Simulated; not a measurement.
## Mo3As: rattling a relaxed structure

Method: DFT PBE, scalar-relativistic, plane waves, PAW. Settings: cutoff 420 eV, Γ-centred mesh 8×8×8 on the computed 8-atom cell, Gaussian smearing of 0.10 eV; no spin polarisation.

The cell below (8 atoms, Pm-3n (No. 223)) is relaxed within its symmetry. It is a trial structure, and others of Mo3As can lie lower.

```
CELL_PARAMETERS angstrom
4.96034 0.00000 0.00000
0.00000 4.96034 0.00000
0.00000 0.00000 4.96034
ATOMIC_POSITIONS crystal
Mo 0.00000 0.50000 0.25000
Mo 0.00000 0.50000 0.75000
Mo 0.25000 0.00000 0.50000
Mo 0.75000 0.00000 0.50000
Mo 0.50000 0.75000 0.00000
Mo 0.50000 0.25000 0.00000
As 0.00000 0.00000 0.00000
As 0.50000 0.50000 0.50000
```

For the test it was strained at random by about 1.5 %, the atoms were moved at random (σ = 0.05 Å), and all was relaxed without symmetry on a coarse k mesh with 0.1 eV smearing.

For metals, differences of a few meV/atom aren't resolved.

Question: Does it come back?

Answer: It returns to Pm-3n (No. 223), within 1 meV/atom of the start's energy. So it is a local minimum, stable against the distortions that fit this cell and this draw; softer or longer ones aren't excluded.

Cost: 3 runs of about 11 core-minutes in all, on Arm Neoverse V1 (shared hosts).